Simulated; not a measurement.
An input:

```yaml
crystal:
  lattice:
    - [3.099607574, 0.0, 0.0]
    - [-1.549803787, 2.6843389009, 0.0]
    - [0.0, 0.0, 10.0997609765]
  atoms:
    - { symbol: Li, position: [1.0, 1.0, 0.0] }
    - { symbol: Li, position: [0.0, 0.0, 0.5] }
    - { symbol: Li, position: [0.3333333333, 0.6666666667, 0.25] }
    - { symbol: Li, position: [0.6666666667, 0.3333333333, 0.75] }
hamiltonian:
  xc: pbe
  pseudopotentials:
    kind: paw
    paw:
      Li: "pseudopotentials/Li.paw"
basis:
  ecutwfc: 420
  fft_grid_basis: typed
kpoints:
  mp_grid: { grid: [16, 16, 5], shift: [0, 0, 0] }
magnetization:
  spin_polarized: false
scf:
  occupations: { method: fermi_dirac, width: 0.1 }
output:
  stress: true
```

and its output:

```
Engine: dft, x86_64-unknown-linux-gnu
Pseudopotentials: kind: paw
Pseudopotential: Li, paw, valence charge 3, recommended cutoff 420 eV (normal) 
Functional definition: PBE
  parameter kappa = 0.804
  parameter beta = 0.06672455060314922
  exchange = pbe_x(kappa = kappa, mu = beta*pi^2/3)
  correlation = pbe_c(beta = beta)
Crystal: 4 atoms, lattice volume = 84.034 Å³
Basis set: ecut = 420 eV, 1629 PW (Γ)
Bands: 10, of which v1, the nominal top of the filled ones, is band 6 counted from 1 (5 counted from 0)
Symmetry: 24 space group operations
Space group: P63/mmc (ITA 194), of the structure as read, at distance tolerance 4.4e-5 Å
k-points: 90 of 1280
Non-local potential: Li, projectors of the file, l = 0: 3, l = 1: 2, l = 2: 1
PAW form: soft (Blöchl's): semilocal exchange-correlation on the pseudo side does not see the compensation charge
PAW one-centre angular grid: Li, 110 points (default); XC on 64 Gauss nodes
Initial density: superposition of atomic densities (neutral atoms: chi_scale 0, normalization atom), corrected by the library's trained network
Initial wavefunctions: pseudopotential atomic-orbital guess
Functional: x = pbe(κ = 0.804, μ = 0.2195149727645171), c = pbe(β = 0.06672455060314922)
SCF iter   1: F=—  HF=-818.781982 eV  |F-HF|=—  |Δ(HF+E_count)|=         —  Δρ=1.61e-4  dr2=3.77e-5  ethr=1.77e-3  ⟨swp⟩=4.1  Hψ=5044  notcnv=0
SCF iter   2: F=—  HF=-818.781721 eV  |F-HF|=—  |Δ(HF+E_count)|=   2.61e-4  Δρ=1.04e-4  dr2=1.70e-5  ethr=3.14e-7  ⟨swp⟩=2.0  Hψ=1982  notcnv=0
SCF iter   3: F=—  HF=-818.781724 eV  |F-HF|=—  |Δ(HF+E_count)|=   2.62e-6  Δρ=2.30e-5  dr2=1.00e-6  ethr=1.42e-7  ⟨swp⟩=1.8  Hψ=1027  notcnv=0
iter 4 did not close the SCF: its close was put off for the readings that it lacked (scf_convergence_deferred on its scf_iter line)
SCF iter   4: F=-818.781724 eV  HF=-818.781724 eV  |F-HF|=4.24e-8  |Δ(HF+E_count)|=   4.19e-7  Δρ=7.46e-6  dr2=6.65e-8  ethr=8.34e-9  ⟨swp⟩=2.0  Hψ=1050  notcnv=0
iter 5 did not close the SCF: its close was put off for the readings that it lacked (scf_convergence_deferred on its scf_iter line)
SCF iter   5: F=-818.781724 eV  HF=-818.781724 eV  |F-HF|=3.41e-9  |Δ(HF+E_count)|=   2.31e-8  Δρ=2.41e-6  dr2=3.01e-9  ethr=5.54e-10  ⟨swp⟩=2.4  Hψ=1284  notcnv=0
SCF iter   6: F=-818.781724 eV  HF=-818.781724 eV  |F-HF|=6.37e-12  |Δ(HF+E_count)|=   2.51e-9  Δρ=1.34e-7  dr2=1.13e-11  ethr=2.51e-11  ⟨swp⟩=1.0  Hψ=2707  notcnv=0
SCF 1 converged in 6 iterations: F = -818.781724 eV  dr2 = 1.13e-11
SCF converged after 6 iterations
Free energy (F): -818.781724 eV
Harris-Foulkes:  -818.781724 eV  (|F-HF|=6.37e-12)
Internal energy: -818.719888 eV  (E = F + TS)
E sigma→0 (E₀):  -818.750806 eV
Entropy (-TS):   -0.061835 eV (-15.459 meV/atom)
Fermi energy:    0.898620 eV
--- Per-component energies (eV) ---
  E_band       = -367.029811
  E_kinetic    = 84.353010
  E_local      = -533.056468  (includes V_loc(G=0)·N_el)
  E_nonlocal   = -133.042749
  E_hartree    = 158.402985
  E_xc         = -40.044923
  E_vxc        = -51.540303  (∫ρ·V_xc dr)
  E_paw        = -84.027663  (= ΣΔE_a)
  E_vpaw       = -50.549347  (= ΣTr[D̂ρ^β])
  E_aug_tail   = 0.000042  (compensation charges beyond the density's cutoff)
  E_ewald      = -271.304123
  E_smearing   = -0.061835  (= −TS)
  E_closure    = 0.000000  (closes the sum)
  Σ components = -818.781724   (vs F -818.781724, Δ=0.00e0)
--- Stress (GPa, compression-positive) ---
       -0.516051      -0.000000       0.000000
       -0.000000      -0.516051      -0.000000
        0.000000      -0.000000      -0.422032
  P = ⅓ Tr σ = -0.4847 GPa (-4.847 kbar)
```

The PBE equation of state behind this (4 atoms in its input) took 5.8 s of wall time on one thread (processor not recorded). The program was a development build.
